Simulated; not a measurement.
# CaF2: pressure up to the limit of the methods

One table from this session's results is given with a row withheld; the runs are named, their logs left out.

Method: DFT r²SCAN, with the methods named in each step.

### The system as given

The structure is cubic, space group Fm-3m (No. 225). Conventional cell: a = 5.439 Å, b = 5.439 Å, c = 5.439 Å, α = 90.00°, β = 90.00°, γ = 90.00°. Ca (site symmetry m-3m) has 8 F at 2.36 Å in its first shell of neighbours. F (site symmetry -43m) is surrounded by 4 Ca at 2.36 Å.

Structure file:

```
Ca F
1.0
     0.00000    2.71960    2.71960
     2.71960    0.00000    2.71960
     2.71960    2.71960    0.00000
Ca F
1 2
Direct
  0.00000 0.00000 0.00000
  0.25000 0.25000 0.25000
  0.75000 0.75000 0.75000
```

Whether this phase is the stable one at these pressures isn't tested.

Atoms are numbered in the order of the input: Ca1, F2, F3.

The first run:

Contents of input.yaml:

```yaml
crystal:
  lattice:
    - [0.0, 2.7195970347, 2.7195970347]
    - [2.7195970347, 0.0, 2.7195970347]
    - [2.7195970347, 2.7195970347, 0.0]
  atoms:
    - { symbol: Ca, position: [0.0, 0.0, 0.0] }
    - { symbol: F, position: [0.25, 0.25, 0.25] }
    - { symbol: F, position: [0.75, 0.75, 0.75] }
kpoints:
  mp_grid: { grid: [11, 11, 11] }
  band_path:
    path:
      - [0.0, 0.0, 0.0]
      - [0.5, 0.0, 0.5]
      - [0.625, 0.25, 0.625]
      - [0.375, 0.375, 0.75]
      - [0.0, 0.0, 0.0]
      - [0.5, 0.5, 0.5]
      - [0.5, 0.25, 0.75]
      - [0.5, 0.0, 0.5]
    npoints: 14
scf:
  occupations: { method: fermi_dirac, width: 0.1 }
hamiltonian:
  xc: r2scan
  pseudopotentials: { kind: all_electron, lapw: { basis_error: 0.001 } }
output:
  forces: true
  stress: true
  eigenvalues: true
  populations: true
  dos: { projected: true, de: 0.2, e_range: [-14, 8] }
```

The run is started by

```
$ dft run input.yaml --threads 1 --pin off --max-ram 3072MiB --backend cpu --events-out ev --progress --plain --runs-dir out
```

Steps of the session up to this table: The reference volume, LAPW; Volume scaled by 1, crystal datasets; Volume scaled by 0.94, LAPW; Volume scaled by 0.88, LAPW; Volume scaled by 0.88, crystal datasets; Volume scaled by 0.8, LAPW; Volume scaled by 0.72, LAPW; Volume scaled by 0.62, LAPW; Volume scaled by 0.62, crystal datasets.

One table of the session follows, with a row left open; its other results are not shown here.

```
              method  volume over the first  volume (Å³/atom)  pressure (GPa)  gap on the k mesh (eV)
                LAPW                      1            13.410           -0.04                    8.04
                LAPW                   0.94            12.605            6.32                    8.42
                LAPW                   0.88            11.801           15.20                    8.85
                LAPW                    0.8            10.728           32.93                    9.45
                LAPW                   0.72             9.655           61.45                    9.73
                LAPW                   0.62             8.314          124.82                   10.12
                 PAW                      1            13.410            0.00                    8.04
                 PAW                   0.94            12.605            6.37                    8.43
                 PAW                   0.88            11.801           15.26                    8.85
                 PAW                    0.8            10.728           33.01                    9.45
                 PAW                   0.72             9.655           61.54                    9.73
                 PAW                   0.62             8.314          124.91                   10.12
PAW (level accurate)                   0.62             8.314          124.78                   10.12
    crystal datasets                      1            13.410           -0.03                    8.04
    crystal datasets                   0.88            11.801           15.21                    8.85
    crystal datasets                   0.62                 ?               ?                       ?
```

**Question.** Estimate the row for crystal datasets, 0.62.

As computed: volume (Å³/atom): 8.314; pressure (GPa): 124.84; gap on the k mesh (eV): 10.12.

To keep in mind: Rows by PAW come from runs of the same series that aren't printed here. Warnings in the runs' records: crystal datasets made.

Timing: 17 timed runs behind this (inputs of 3 atoms) needed 5 to 32 s of wall time each (median 15 s), on one thread of Arm Neoverse V1. The hosts were shared, and the program was a development build.
